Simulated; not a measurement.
The system is TiTe.

```
Ti Te
1.0
     3.63109    0.00000    0.00000
     0.00000    3.63109    0.00000
     0.00000    0.00000    3.63109
Ti Te
1 1
Direct
  0.00000 0.00000 0.00000
  0.50000 0.50000 0.50000
```

The cell comes from a database or a generator and needn't be the stable form of this composition.

- Program: an electronic-structure code
- Task: relaxation of cell and atoms
- Functional: PBEsol0
- Potentials or basis: built-in PAW
- Cutoff: 420 eV (not typed: the program's choice for these potentials)
- k mesh: 4 × 4 × 4
- Occupations: fermi-dirac, width 0.05 eV
- Spin: no spin polarisation

At the start: volume 23.94 Å³/atom.

Problem. Where does the relaxation end?

Solution. It ends after 6 steps and the volume is 18.97 Å³/atom (-20.8 %); space group Pm-3m (No. 221, to 0.05 Å).

The path:
```tsv
step	energy change (eV)	largest force (eV/Å)	volume (Å³)
1	0.0000	0.0000	47.88
2	-0.5264	0.0000	41.21
3	-0.5820	0.0000	36.13
4	-0.6148	0.0000	38.21
5	-0.6156	0.0000	37.93
6	-0.6133	0.0000	37.93
```

Final structure:
```
Ti Te
1.0
     3.36003    0.00000    0.00000
     0.00000    3.36003    0.00000
     0.00000    0.00000    3.36003
Ti Te
1 1
Cartesian
  0.0000 0.0000 0.0000
  1.6800 1.6800 1.6800
```

Caveat: the k mesh is coarse (spacing up to 0.43 Å⁻¹), so the values aren't converged, least of all with exact exchange; the volume moved by over 15 %; the plane-wave basis is chosen anew once the cell has moved, so the energies of steps on either side of that aren't comparable; the PAW data sets come from PBE, with cores solved anew for the run's functional, which leaves a small shift of forces and pressure.

Run time: the PBEsol0 cell relaxation behind this (2 atoms in its input) took 62 s of wall time on 2 threads of Arm Neoverse V1, with a peak memory of 0.82 GiB. Command: `dft run input.yaml --threads 2 --pin off --max-ram 5632MiB --backend cpu --events-out ev --progress --plain --runs-dir out`. The host was shared, and the program was a development build.
